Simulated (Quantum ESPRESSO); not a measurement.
Something may be wrong with this Quantum ESPRESSO 7.5 calculation of CdBi3P.

The input pw.in:

```
&CONTROL
  calculation = 'vc-relax'
  prefix = 'pwscf'
  outdir = './tmp'
  pseudo_dir = './pseudo'
  tprnfor = .true.
  tstress = .true.
  disk_io = 'low'
  nstep = 30
  forc_conv_thr = 0.0004
  etot_conv_thr = 1d-05
/
&SYSTEM
  ibrav = 2
  nat = 5
  ntyp = 3
  ecutwfc = 60
  ecutrho = 480
  nbnd = 42
  input_dft = 'wc'
  occupations = 'smearing'
  smearing = 'fd'
  degauss = 0.00999582
/
&ELECTRONS
  conv_thr = 1d-09
  electron_maxstep = 100
  mixing_beta = 0.5
/
&IONS
  ion_dynamics = 'bfgs'
/
&CELL
  cell_dynamics = 'bfgs'
  press = 0
  press_conv_thr = 0.3
/
ATOMIC_SPECIES
Cd   112.4140 Cd.pbe-dn-rrkjus_psl.0.3.1.UPF
Bi   208.9804 Bi_pbe_v1.uspp.F.UPF
P     30.9738 P.pbe-n-rrkjus_psl.1.0.0.UPF
CELL_PARAMETERS angstrom
   5.1460612400    0.0000000000    0.0000000000
   0.0000000000    5.1460612400    0.0000000000
   0.0000000000    0.0000000000    5.1460612400
ATOMIC_POSITIONS crystal
Cd     0.0000000000    0.0000000000    0.0000000000
Bi     0.0000000000    0.5000000000    0.5000000000
Bi     0.5000000000    0.0000000000    0.5000000000
Bi     0.5000000000    0.5000000000    0.0000000000
P      0.5000000000    0.5000000000    0.5000000000
K_POINTS automatic
3 3 3 0 0 0
```

Potentials or basis: SSSP 1.3 efficiency PBE.

The run is started by

```sh
$ OMP_NUM_THREADS=1 pw.x -in pw.in > pw.out
```

pw.out:

```text
This program is part of the open-source Quantum ESPRESSO suite
     for quantum simulation of materials; please cite
         "P. Giannozzi et al., J. Phys.:Condens. Matter 21 395502 (2009);
         "P. Giannozzi et al., J. Phys.:Condens. Matter 29 465901 (2017);
         "P. Giannozzi et al., J. Chem. Phys. 152 154105 (2020);
     in publications or presentations arising from this work. More details at

 %%%%%%%%%%%%%%%%%%%%%%%%%%%%%%%%%%%%%%%%%%%%%%%%%%%%%%%%%%%%%%%%%%%%%%%%%%%%%%
     Error in routine  iosys (1):
      invalid lattice parameters ( celldm or a )
 %%%%%%%%%%%%%%%%%%%%%%%%%%%%%%%%%%%%%%%%%%%%%%%%%%%%%%%%%%%%%%%%%%%%%%%%%%%%%%

     stopping ...
```

**Question.** Diagnose the run.

**Answer.** The program refused the input. The input holds a flaw that was put in on purpose: ibrav does not fit the cell card.

Run time: the WC cell relaxation behind this (5 atoms in its input) lasted 0.02 s of wall time on one thread of Intel Xeon Platinum 8488C (Sapphire Rapids). The host was shared, so the time is rough.
